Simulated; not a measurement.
The calculation used DFT PBE, scalar-relativistic, plane waves, PAW. All cells share a 420 eV cutoff and Γ-centred k meshes spaced at most about 0.3 Å⁻¹ (about 0.25 or finer for metals, 2π included). No spin polarisation in the final relaxations.

Temperature and zero-point effects are left out.

Two relaxed structures of Mo2C3:

1. Space group Amm2 (No. 38), orthorhombic, a = 5.421 Å, b = 5.079 Å, c = 5.186 Å. Mo has 4 C at 2.29 Å, 1 Mo at 2.36 Å and 3 Mo at 2.60–2.72 Å; C on a site of symmetry m has 1 C at 1.31 Å and 4 Mo at 2.29 Å; C on a site of symmetry mm2 has 2 C at 1.31 Å.

2. Space group P-62m (No. 189), hexagonal, a = 4.378 Å, c = 2.947 Å. Mo has 6 C at 2.31 Å and 3 Mo at 2.53 Å; C has 2 C at 1.62 Å and 4 Mo at 2.31 Å.

Question: Which is lower in energy, and by how much?

Answer: Cell 1 is lower, by 153 meV/atom. Cell 1 has space group Amm2 (No. 38), 14.3 Å³/atom and no gap on its mesh; cell 2 has space group P-62m (No. 189), 9.8 Å³/atom and no gap. Counting C atoms around Mo (those within 1.25 times the shortest such distance or 1.15 times the sum of covalent radii), cell 1 has Mo 4 and cell 2 has Mo 6. Cell 1 and cell 2 both hold C–C units of three or more atoms. The lower one is the more open, so pressure narrows the difference. Even the lower one lies +0.89 eV/atom against the reference forms of the elements (uncorrected), so neither is stable at this level. Both come from invented guesses.

Cells relaxed within their symmetry can be saddle points.

The preference for the Amm2 cell probably comes from its carbon bonding. Its C–C distance of 1.31 Å is typical of a cumulated double bond, and one central carbon with two terminal ones suggests an allene-like C3 unit, as found in some carbides of electropositive metals. In the P-62m cell the 1.62 Å contacts are longer than an ordinary single bond and therefore weak. They would fit closed C3 triangles, where angle strain adds to the loss of π bonding. The denser cell has more Mo–C contacts, but these evidently don't make up the difference.

The short Mo–Mo distances in both cells point to direct d–d bonding, which likewise fails to offset the cost of forming these structures from the elements. That fits the known chemistry of molybdenum, whose established carbides are no richer in carbon than about one carbon per metal and hold carbon as separate interstitial atoms. The energy ordering ranks only these two arrangements and doesn't identify the best structure at this composition.

Of two of the runs behind this (PBE cell relaxation; inputs of 5 atoms), the shorter took 1.9 min of wall time and the longer 4.6 min, on one thread of Arm Neoverse V1. Launch command: `dft run input.yaml --threads 1 --pin off --max-ram 2560MiB --backend cpu --events-out ev --progress --plain --runs-dir out`. The hosts were shared, so the times are rough. The program was a development build.
